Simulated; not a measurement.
Level of theory: DFT PBE, scalar-relativistic, plane waves, PAW. Cutoff 420 eV, Γ-centred meshes of about 0.25 Å⁻¹ or finer for metals and 0.3 Å⁻¹ for insulators (2π included), Gaussian smearing. No spin polarisation.

This relaxed AlB3P4 cell comes from a structure search over trial cells.

```cif
data_structure
_symmetry_space_group_name_H-M 'P-4m2'
_symmetry_Int_Tables_number 115
_cell_length_a 3.3451
_cell_length_b 3.3451
_cell_length_c 9.8371
_cell_angle_alpha 90.000
_cell_angle_beta 90.000
_cell_angle_gamma 90.000
_cell_volume 110.08
loop_
_atom_site_label
_atom_site_type_symbol
_atom_site_symmetry_multiplicity
_atom_site_Wyckoff_symbol
_atom_site_fract_x
_atom_site_fract_y
_atom_site_fract_z
_atom_site_occupancy
Al1 Al 1 a 0.00000 0.00000 0.00000 1
B1 B 2 f 0.50000 0.50000 0.72736 1
B2 B 1 d 0.00000 0.00000 0.50000 1
P1 P 2 g 0.00000 0.50000 0.61364 1
P2 P 2 g 0.00000 0.50000 0.16079 1
```

Task: Does it survive phonon and random-displacement tests?

Result: As far as tested, yes. The phonons on a 2×2×1 q mesh of the computed 8-atom cell show no imaginary mode. After random moves of the atoms it relaxes back. The optical modes at Γ run from 142 to 746 cm⁻¹ without the long-range field that lifts LO modes in polar insulators. Around Al lie 4 P at 2.30 Å; B on a site of symmetry 2mm has 4 P at 2.00–2.01 Å; around B on a site of symmetry -4m2 lie 4 P at 2.01 Å; around P on its first site lie 4 B at 2.01 Å; 1 more site not described.

Wall time of the runs, where recorded: PBE cell relaxation (8 atoms), 69 s on one thread; PBE phonon run, 7.8 min on 3 threads. They ran on Arm Neoverse V2. Launch command of the longer: `dft run input.yaml --threads 3 --pin off --max-ram 7680MiB --backend cpu --events-out ev --progress --plain --runs-dir out`. Each time covers all that its run computed. The hosts were shared with other jobs. The program was a development build.
